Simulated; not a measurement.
Relaxed sheet of Ta₂S₂N (a trial structure of the M2XT2 hcp type), cell area A = 8.465 Å²:

```xyz
5
Lattice="3.1265 0.0000 0.0000 -1.5632 2.7076 0.0000 0.0000 0.0000 36.3714" Properties=species:S:1:pos:R:3 pbc="T T F"
Ta    0.0000    1.8051   18.3246
Ta    1.5632    0.9025   15.6754
N     0.0000    0.0000   17.0000
S     0.0000    0.0000   19.9743
S     0.0000    0.0000   14.0257
```

Level of theory: DFT PBE+D3(BJ), scalar-relativistic, plane waves, PAW. Cutoff 420 eV; k points 15×15×1 on the computed 5-atom cell (Γ-centred); Gaussian smearing, width 0.10 eV; no spin polarisation. The sheet is isolated along c (Coulomb cut-off).

Under biaxial strain, atoms relaxed, stress positive in compression; ΔE is the free energy at this smearing, of which the stress is the derivative:

| strain (%) | σxx (N/m) | σyy (N/m) | ΔE (meV/cell) | thickness (Å) |
| --- | --- | --- | --- | --- |
| -2 | 7.900 | 7.900 | 80.26 | 6.021 |
| +2 | -6.494 | -6.494 | 72.25 | 5.878 |

Task: Which in-plane elastic constants follow from the stresses?

Result: With εxx = εyy = ε the tension along x is (C11 + C12)ε. The central difference gives C11 + C12 = (7.900 − (-6.494))/0.04 = 359.9 N/m and C22 + C12 = 359.9 N/m. The layer modulus for a change of area, (C11 + C22 + 2C12)/4, is 179.9 N/m.

Task: Do the energies agree?

Result: The second difference [ΔE(−ε) + ΔE(+ε)]/(A·ε²) = (80.26 + 72.25) meV/(8.465 Å² × 0.0004) × 16.02 N/m per eV/Å² = 721.6 N/m should equal C11 + C22 + 2C12 = 719.7 N/m; they differ by 0.3 %, so the two routes agree. The stress in compression and in tension differ in size because of the third-order constants.

Task: The unstrained thickness between the outer atoms is 5.949 Å. How does it respond?

Result: d ln t/dε = (5.878 − 6.021)/(5.949 × 0.04) = -0.60: the sheet thins as it is stretched, as its bonds turn towards the plane.

Spin polarisation was left out, and a magnetic state may lie lower.

Wall times with 5 atoms in the input, where recorded: PBE+D3(BJ) relaxation (5 runs), 73 to 92 s each; PBE+D3(BJ) cell relaxation, 88 s. They ran on one thread (processor not recorded). This isn't a like-for-like benchmark. The program was a development build.
